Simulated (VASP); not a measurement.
# BP (a cell with a defect) in VASP: notebook

One crystal, BP (a cell with a defect), is run at these levels: PBE; tasks: single point.

Program: VASP 6.6.1. These are calculated values, not measurements. Logs are shortened: lines on timing, memory, paths and dates and some standing lists are left out, and cuts for length are marked.

### Step 1. The crystal as given

The cell holds a defect, 8 atoms: a = 5.650 Å, b = 5.525 Å, c = 3.175 Å, α = 90.82°, β = 91.23°, γ = 70.06°.

The cell was built by a generator and needn't be a form met in nature.

### Step 2. Single point, PBE

INCAR reads:

```
SYSTEM = BP
PREC = Accurate
ENCUT = 520
EDIFF = 1E-6
ISMEAR = 1
SIGMA = 0.15
LREAL = .False.
LASPH = .True.
NELM = 100
ALGO = Normal
ISIF = 2
LWAVE = .False.
LCHARG = .True.
GGA = PE
LELF = .True.
LVHAR = .True.
NBANDS = 26
```

KPOINTS reads:

```
Automatic mesh
0
Gamma
  3 3 5
  0 0 0
```

POSCAR reads:

```
BP
1.0
   -2.3482780000      2.2638760000      4.6128740000
    2.2019220000     -2.2573160000      4.5364160000
    2.2523480000      2.2378440000     -0.0349490000
P B
4 4
Direct
    0.0996603567      0.1327201995      0.5050989882
    0.1115854109      0.6447079381      0.9493217625
    0.6359088304      0.5735553898      0.5225087267
    0.5351542089      1.0289083801      0.5330445639
    0.6721260952      0.1348646619      1.0327105121
    0.9796017266      1.0130815488      0.9942968996
   -0.0131412637      0.5040909276      0.4149233405
    0.4941042415      0.4558979322      1.0197511368
```

Potentials or basis: VASP PAW PBE potentials, release 64 (P, B).

Started as:

```bash
$ cat potpaw_PBE.64/P/POTCAR potpaw_PBE.64/B/POTCAR > POTCAR
$ mpirun -np 1 vasp_std > vasp.out
```

OUTCAR:

```text
SYSTEM = BP
   PREC = Accurate
   ENCUT = 520
   EDIFF = 1E-6
   ISMEAR = 1
   LREAL = .False.
   LASPH = .True.
   NELM = 100
   ISIF = 2
   GGA = PE

 ion  position               nearest neighbor table
   1  0.100  0.133  0.505-   6 1.92   6 1.94   7 1.95   4 2.33   3 2.91
   2  0.112  0.645  0.949-   6 1.92   7 1.93   8 2.06   7 2.06
   3  0.636  0.574  0.523-   7 1.92   8 1.97   8 2.00   4 2.38   1 2.91
   4  0.535  0.029  0.533-   5 1.92   5 1.96   1 2.33   3 2.38
   5  0.672  0.135  0.033-   6 1.64   8 1.72   4 1.92   4 1.96
   6  0.980  0.013  0.994-   5 1.64   2 1.92   1 1.92   1 1.94
   7  0.987  0.504  0.415-   3 1.92   2 1.93   1 1.95   2 2.06
   8  0.494  0.456  0.020-   5 1.72   3 1.97   3 2.00   2 2.06

  LATTYP: Found a triclinic cell.
 ALAT       =     5.6496150885
 B/A-ratio  =     1.1354634168
 C/A-ratio  =     0.5620301681
 COS(alpha) =     0.0065581702
 COS(beta)  =     0.0214144627
 COS(gamma) =     0.5869793858

  Lattice vectors:

 A1 = (  -2.3482780000,   2.2638760000,   4.6128740000)
 A2 = (  -4.5502000000,   4.5211920000,   0.0764580000)
 A3 = (  -2.2523480000,  -2.2378440000,   0.0349490000)

Analysis of symmetry for initial positions (statically):
=====================================================================
 Subroutine PRICEL returns:
 Original cell was already a primitive cell.

 Routine SETGRP: Setting up the symmetry group for a
 triclinic supercell.

 Subroutine GETGRP returns: Found  1 space group operations
 (whereof  1 operations were pure point group operations)
 out of a pool of  2 trial point group operations.

The static configuration has the point symmetry C_1 .

Analysis of symmetry for dynamics (positions and initial velocities):
=====================================================================
 Subroutine PRICEL returns:
 Original cell was already a primitive cell.

 Routine SETGRP: Setting up the symmetry group for a
 triclinic supercell.

 Subroutine GETGRP returns: Found  1 space group operations
 (whereof  1 operations were pure point group operations)
 out of a pool of  2 trial point group operations.

The dynamic configuration has the point symmetry C_1 .

 Subroutine INISYM returns: Found  1 space group operations
 (whereof  1 operations are pure point group operations),
 and found     1 'primitive' translations

[... 110 lines left out ...]
   ISIF   =      2    stress and relaxation
   ISYM   =      2    0-nonsym 1-usesym 2-fastsym
   POTIM  = 0.5000    time-step for ionic-motion
   TEBEG  =    0.0;   TEEND  =   0.0 temperature during run
   PSTRESS=    0.0 pullay stress
   NELECT =      32.0000    total number of electrons
   NUPDOWN=      -1.0000    fix difference up-down
   EMIN   =  10.00;   EMAX   =-10.00  energy-range for DOS
   EFERMI =   0.00;   METHOD = LEGACY
   ISMEAR =     1;   SIGMA  =   0.15  broadening in eV -4-tet -1-fermi 0-gaus
   EFERMI_NEDOS =   21; number of points for ismear=-14 and -15
   IALGO  =     38    algorithm
   IMIX   =      4    mixing-type and parameters
     AMIX     =   0.40;   BMIX     =  1.00
     AMIX_MAG =   1.60;   BMIX_MAG =  1.00
  volume/ion in A,a.u.               =      11.64        78.57
  Fermi-wavevector in a.u.,A,eV,Ry     =   1.146591  2.166742 17.887173  1.314670
  Thomas-Fermi vector in A             =   2.283274
   LORBIT       =      0    0 simple, 1 ext, 2 COOP (PROOUT), +10 PAW based schemes
   GGA     = PE    functional components
   LHFCALC =     F    Hartree Fock is set to
   AEXX    =    0.0000 exact exchange contribution
   IVDW    =     0    specifies the selected vdW correction
   LEPSILON=     F    determine dielectric tensor
   LRPA    =     F    only Hartree local field effects (RPA)
 non-spin polarized calculation
 Methfessel and Paxton  Order N= 1 SIGMA  =   0.15
  energy-cutoff  :      520.00
  volume of cell :       93.14
 maximum number of plane-waves:      2530
 NGX is ok and might be reduce to    42
   NGX = 21   NGY = 21   NGZ = 11

 number of electron      32.0000000 magnetization

 Free energy of the ion-electron system (eV)
  ---------------------------------------------------
  ext. energy  EPLUGINS =         0.00000000
  ---------------------------------------------------
  free energy    TOTEN  =       -49.28842351 eV

  energy without entropy =      -49.28653431  energy(sigma->0) =      -49.28779378

 E-fermi :   8.0642     XC(G=0): -10.9499

 val. band max:        7.7691502115   @ k =   0.3333  -0.0000   0.0000
 cond. band min:       8.1185395304   @ k =  -0.3333  -0.3333   0.4000
 fundamental gap:      0.3493893189
 Fermi energy:         8.0641677746

 k-point     1 :       0.0000    0.0000    0.0000
  band No.  band energies     occupation
      1      -8.0829      2.00000
      2      -4.8483      2.00000
      3      -4.5466      2.00000
      4      -3.3589      2.00000
      5      -1.6872      2.00000
      6      -1.3212      2.00000
[... 656 lines left out ...]
     25      12.6884      0.00000
     26      14.0975      0.00000

------------------------ aborting loop because EDIFF is reached ----------------------------------------

  FORCE on cell =-STRESS in cart. coord.  units (eV):
  Direction    XX          YY          ZZ          XY          YZ          ZX
  --------------------------------------------------------------------------------------
  -------------------------------------------------------------------------------------
  Total        3.1120493      2.7063131      0.3658064     -0.0566325     -0.3200321      1.7691557
  in kB       53.5312972     46.5521065      6.2923461     -0.9741534     -5.5049683     30.4317796
  external PRESSURE =      35.4585833 kB  Pullay stress =       0.0000000 kB

 VOLUME and BASIS-vectors are now :
 -----------------------------------------------------------------------------
  energy-cutoff  :      520.00
  volume of cell :       93.14
      direct lattice vectors                 reciprocal lattice vectors
    -2.348278000  2.263876000  4.612874000    -0.108144705  0.110524299  0.107488924
     2.201922000 -2.257316000  4.536416000     0.111678120 -0.110665857  0.111163897
     2.252348000  2.237844000 -0.034949000     0.222052569  0.223419900  0.003391858

 POSITION                                       TOTAL-FORCE (eV/Angst)
 -----------------------------------------------------------------------------------
      1.19587      1.05636      1.04414        -1.118170     -0.119890      1.944079
      3.29577      0.92174      3.40622        -1.623953      1.039909     -1.420136
      0.94651      1.31422      5.51699         1.145655     -2.122474      0.754451
      0.00757      2.33914      2.58111        -0.806699      0.373085     -2.579608
     -1.20770      1.29038      3.71109         1.272843     -1.052730     -2.305564
     -0.03207      4.41325      4.54337        -0.731397      1.194705      1.233203
     -0.27290      2.02477      6.82452         1.274400      1.663664      0.336932
     -0.11196      0.13369      4.34669         0.587320     -0.976268      2.036643
 -----------------------------------------------------------------------------------
    total drift:                                0.000051      0.000095     -0.000035

  FREE ENERGIE OF THE ION-ELECTRON SYSTEM (eV)
  ---------------------------------------------------
  free  energy   TOTEN  =       -49.2884235128 eV

  energy  without entropy=      -49.2865343063  energy(sigma->0) =      -49.28779378
```

Wall time 43 s (1 thread of Intel Xeon Platinum 8488C (Sapphire Rapids), shared host); peak memory 0.2 GiB.

What came out:

| Property | Result |
| --- | --- |
| Free energy | -49.2884 eV |
| Pressure | 3.5 GPa |
| Largest force | 2.836 eV/Å |
| Band gap on the k mesh | none (metal or under the smearing width) |

Forces on the atoms (eV/Å):
```
P   -1.118 -0.120  1.944
P   -1.624  1.040 -1.420
P    1.146 -2.122  0.754
P   -0.807  0.373 -2.580
B    1.273 -1.053 -2.306
B   -0.731  1.195  1.233
B    1.274  1.664  0.337
B    0.587 -0.976  2.037
```

Stress tensor (GPa, compression positive):
```
 5.35 -0.10  3.04
-0.10  4.66 -0.55
 3.04 -0.55  0.63
```

Levels at points of the mesh, in eV from the Fermi level:
```tsv
k point	band 12	band 13	band 14	band 15	band 16	band 17	band 18	band 19	band 20	band 21
(0.00, 0.00, 0.00)	-2.10	-1.88	-0.80	-0.41	0.07	0.43	1.38	2.19	2.68	2.86
```

Caveat: the k mesh is coarse (spacing up to 0.40 Å⁻¹), so the values aren't converged.

### Step 3. Single point, PBE

INCAR reads:

```
PREC = Accurate ; ENCUT = 520
EDIFF = 1E-7 ; ISMEAR = 1
SIGMA = 0.15 ; LREAL = F
LASPH = T ; NELM = 100
ALGO = Normal ; ISIF = 2
LWAVE = F ; LCHARG = F
GGA = PE ; NBANDS = 26
```

KPOINTS reads:

```
Automatic mesh
0
Gamma
  3 3 5
```

POSCAR reads:

```
BP
1.0
   -2.3482780000      2.2638760000      4.6128740000
    2.2019220000     -2.2573160000      4.5364160000
    2.2523480000      2.2378440000     -0.0349490000
P B
4 4
Direct
    0.0991842418      0.1524546762      0.4927821400
    0.1108459943      0.6279001445      0.9196505459
    0.6309088918      0.5527996738      0.5203155583
    0.5464464605      1.0255553936      0.5553396803
    0.6440474736      0.1473768571      1.0618208951
    0.9972135671      1.0115567173      0.9991305477
   -0.0097574965      0.5088455562      0.4509433981
    0.4866403179      0.5008487588      1.0124980028
```

Potentials or basis: VASP PAW PBE potentials, release 64 (P, B).

Started as:

```bash
$ cat potpaw_PBE.64/P/POTCAR potpaw_PBE.64/B/POTCAR > POTCAR
$ mpirun -np 1 vasp_std > vasp.out
```

Run time: 44 s. Hardware: 1 thread of Intel Xeon Platinum 8488C (Sapphire Rapids), shared host; peak memory 0.2 GiB.

Results (log left out):

```
Free energy            : -48.8688 eV
Pressure               : 4.4 GPa
Largest force          : 3.899 eV/Å
Band gap on the k mesh : none (metal or under the smearing width)
```

Forces in eV/Å, atoms in the order of the input:
```
P   -1.723  2.399 -0.215
P    2.622  2.017  1.721
P    0.752 -2.064  3.221
P    0.338 -0.414 -2.915
B   -0.864  0.208  0.884
B    0.119 -1.044 -0.433
B   -0.812 -1.385 -0.656
B   -0.431  0.283 -1.606
```

Stress tensor (GPa, compression positive):
```
 5.26  4.11  6.20
 4.11  5.21 -0.04
 6.20 -0.04  2.59
```

Levels at points of the mesh, in eV from the Fermi level:
```
           k point  band 12  band 13  band 14  band 15  band 16  band 17  band 18  band 19  band 20  band 21
(0.00, 0.00, 0.00)    -2.66    -1.99    -1.26    -0.09     0.51     0.63     0.88     1.93     2.20     2.61
```

Caveat: the k mesh is coarse (spacing up to 0.40 Å⁻¹), so the values aren't converged.
